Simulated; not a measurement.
Below is a relaxed structure of Hf₂Si₃N. The cell was found from a structure generator's guess, not taken from experiment.

All numbers below come from an electronic-structure code, DFT PBE, scalar-relativistic, plane waves, PAW. Cutoff 420 eV, Γ-centred mesh, Gaussian smearing, no spin polarisation.

```xyz
6
Lattice="-2.3009 2.3009 4.7241 2.3009 -2.3009 4.7241 2.3009 2.3009 -4.7241" Properties=species:S:1:pos:R:3 pbc="T T T"
Hf    0.0000    0.0000    7.3439
Hf    0.0000    0.0000    2.1042
Si    0.0000    2.3009    0.0000
Si    2.3009    0.0000    0.0000
Si    0.0000    0.0000    4.7241
N     0.0000    0.0000    0.0000
```

The zero of energy is the elements' standard structures at the same level (N₂ as a molecule); no fitted shifts are applied.

Question: What space group does it have?

Answer: I4/mmm (No. 139). Conventional cell: a = 4.602 Å, c = 9.448 Å. Hf is surrounded by 1 N at 2.10 Å, 1 Si at 2.62 Å and 4 Si at 3.12 Å; Si on a site of symmetry mmm is surrounded by 2 N at 2.30 Å, 2 Si at 2.30 Å and 4 Hf at 3.12 Å; Si on a site of symmetry 4/mmm has 4 Si at 2.30 Å and 2 Hf at 2.62 Å; around N lie 2 Hf at 2.10 Å and 4 Si at 2.30 Å.

Question: How far does it lie from the elements in energy?

Answer: +0.21 eV/atom. A positive value: parting into the elements would lower its energy.

Question: Is it a metal?

Answer: Yes, bands cross the Fermi level on the 12×12×12 mesh.

The last run used a 12×12×12 mesh for its 6-atom cell and Gaussian smearing of 0.10 eV. Spin–orbit coupling, which can matter for Hf, is left out. The cell is a metal run without spin; a magnetic state may lie lower. A structure relaxed within its symmetry needn't be a true minimum. Another cell of Hf2Si3N relaxed alike, in P-3m1, lies 217 meV/atom lower, so this cell isn't the stable form at this level.

Wall times with 6 atoms in the input, where recorded: PBE single point, 10 s; PBE cell relaxation (3 runs), 2 to 9.6 min each. They ran on one thread of Intel Xeon at 2.5 GHz (Skylake/Cascade Lake). Launch command: `dft run input.yaml --threads 1 --pin off --max-ram 2560MiB --backend cpu --events-out ev --progress --plain --runs-dir out`. The times give a sense of scale, and aren't a controlled comparison. The hosts were shared, so the times are rough. The program was a development build.
